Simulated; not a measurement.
What a trial cell of KCl3 relaxes into

All numbers below come from DFT PBE, scalar-relativistic, plane waves, PAW. Cutoff 420 eV, Γ-centred k mesh, Gaussian smearing, no spin polarisation in the final step.

The start puts KCl3 on the BiF3 (D0_3) structure type (Fm-3m, No. 225), with K in place of Bi, Cl in place of F, at a guessed volume.

```yaml
crystal:
  lattice:
    - [0.00000, 3.99092, 3.99092]
    - [3.99092, 0.00000, 3.99092]
    - [3.99092, 3.99092, 0.00000]
  atoms:
    - { symbol: K, position: [0.00000, 0.00000, 0.00000] }
    - { symbol: Cl, position: [0.50000, 0.50000, 0.50000] }
    - { symbol: Cl, position: [0.25000, 0.25000, 0.25000] }
    - { symbol: Cl, position: [0.75000, 0.75000, 0.75000] }
```

Cell and atoms relax at zero pressure; the relaxation can't lower the symmetry of the start.

The zero of energy is the elements' standard structures at the same level (Cl₂ as a molecule); no fitted shifts are applied.

Task: Which crystal results?

Result: It keeps Fm-3m (No. 225). The result has the BiF3 (D0_3) structure. Conventional cell: a = 7.594 Å. Around K lie 8 Cl at 3.29 Å and 6 Cl at 3.80 Å; Cl on Wyckoff site b (1 atom of the primitive cell) has 8 Cl at 3.29 Å and 6 K at 3.80 Å; Cl on Wyckoff site c (2 atoms of the primitive cell) is coordinated by 4 Cl at 3.29 Å, 4 K at 3.29 Å and 6 Cl at 3.80 Å.

```
K Cl
1.0
     0.00000    3.79698    3.79698
     3.79698    0.00000    3.79698
     3.79698    3.79698    0.00000
K Cl
1 3
Direct
  0.00000 0.00000 0.00000
  0.50000 0.50000 0.50000
  0.25000 0.25000 0.25000
  0.75000 0.75000 0.75000
```

Task: What are its volume, energy, density and gap?

Result: The volume per atom is 27.37 Å³ and the density is 2.21 g/cm³. The energy over the elements is -0.52 eV/atom. The gap on the 10×10×10 mesh is 0 eV (a metal).

The final run used a 10×10×10 mesh on its 4-atom cell and 0.10 eV smearing. For metals, differences of a few meV/atom aren't resolved. A structure relaxed within its symmetry needn't be a true minimum. The steps took about 60 core-seconds in all.

Cost: 3 runs of about 0.92 core-minutes in all, on Arm Neoverse V1 (shared hosts).